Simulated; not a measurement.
# RaS (Fm-3m, relaxed from a CuPt start): a single-point run

The task is a single-point run on RaS (Fm-3m, relaxed from a CuPt start). The structure is shown as the input types it.

Method: DFT r2SCAN, scalar-relativistic, plane waves, PAW.

**1. Starting point**

Symmetry: Fm-3m, No. 225, cubic system. The conventional cell has a = 6.619 Å, b = 6.619 Å, c = 6.619 Å, α = 90.00°, β = 90.00°, γ = 90.00°. Ra (site symmetry m-3m) has 6 S at 3.31 Å as nearest neighbours. S (site symmetry m-3m) has 6 Ra at 3.31 Å as nearest neighbours.

Structure file:

```
CELL_PARAMETERS angstrom
2.33888 1.35036 3.82628
-2.33888 1.35036 3.82628
0.00000 -2.70071 3.82628
ATOMIC_POSITIONS crystal
Ra 0.50000 0.50000 0.50000
S 0.00000 0.00000 0.00000
```

**2. The calculation**

File input.yaml:

```yaml
crystal:
  lattice:
    - [2.338883641509, 1.350355100012, 3.826277824406]
    - [-2.338883641509, 1.350355100012, 3.826277824406]
    - [0.0, -2.700710200073, 3.826277824388]
  atoms:
    - { symbol: Ra, position: [0.5, 0.5, 0.5] }
    - { symbol: S, position: [0.0, 0.0, 0.0] }
basis:
  ecutwfc: 600
  ecutrho_ratio: 5
kpoints:
  mp_grid: { grid: [6, 6, 6] }
hamiltonian:
  xc: r2scan
scf:
  occupations: { method: gaussian, width: 0.05 }
  mixing: { algorithm: anderson, beta: 0.005, ndim: 1 }
  max_iter: 75
output:
  forces: true
  stress: true
```

The run is started by

```console
dft run input.yaml --threads 2 --pin off --max-ram 3072MiB --backend cpu --events-out ev --progress --plain --runs-dir out
```

What happens when this is run?

This run ends as converged. Convergence says nothing about whether the input makes sense.

In the input, scf.mixing.algorithm is anderson; scf.mixing.beta is 0.005; scf.mixing.ndim is 1. What could go wrong: mixing too weak. The residual crept for many cycles and then fell at once, which so weak a step can't do by itself: the program changed its mixing. Several mixing settings were changed at once, so this run can't tell how much each is to blame.

The test: delete scf.mixing.algorithm, scf.mixing.beta and scf.mixing.ndim (the default then holds).

Timing: of two timed runs behind this (inputs of 2 atoms), the shorter needed 24 s of wall time and the longer 33 s, on 2 threads of Arm Neoverse V1. For example: r2SCAN single point, 24 s. The hosts were shared with other jobs. The program was a development build.
